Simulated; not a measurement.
## Charge transition levels of Sn started on a P site in zincblende GaP

Supercell of 64 atoms (a = 10.877 Å, b = 10.877 Å, c = 10.877 Å, α = 90.00°, β = 90.00°, γ = 90.00°), the single k point (¼, ¼, ¼) without its symmetry partners, the program with PAW and plane waves, without spin–orbit coupling. Each charge state was relaxed with PBEsol; where several starts ran, each row takes the lowest. The valence top and gap of the host come from its small cell on a dense mesh, with the band extrema sought between the mesh points, lined up by the mean potential. Energies hold the monopole and alignment terms (assumed dielectric constant 11.1) and put the Fermi level at the host's valence top.

PBEsol (host gap 1.45 eV):

```tsv
charge	energy less that of q = +1 (eV)	moment (μB)	nearest atoms to the placed atom or the middle of the vacant sites (Å)
+1	0.000	2.0	Ga 2.51, Ga 2.60, Ga 2.60, Ga 2.60
0	0.124	1.0	Ga 2.50, Ga 2.51, Ga 2.54, Ga 2.59
−1	0.568	0 (no spin)	Ga 2.49, Ga 2.49, Ga 2.49, Ga 2.49
```

Q: Where do the PBEsol transition levels lie? A level (q/q′) is [E(q′) − E(q)]/(q − q′).

A: Among the charges computed, from the valence top: (+1/0) at 0.12 eV; (0/−1) at 0.44 eV.

A level within a few tenths of an eV of an edge may be shallow, or near the edge only because that functional's gap is too small. A cell of this size at one k point can't place a shallow carrier.

Timing: 8 of the runs behind this (inputs of 2 to 64 atoms) took 1 to 11 s of wall time each (median 6.6 s), on 2 to 8 threads of Arm Neoverse V2 (where recorded), plus one NVIDIA GB200 or GB300 GPU for 5 of the runs. Some machines were shared, and the program was a development build.
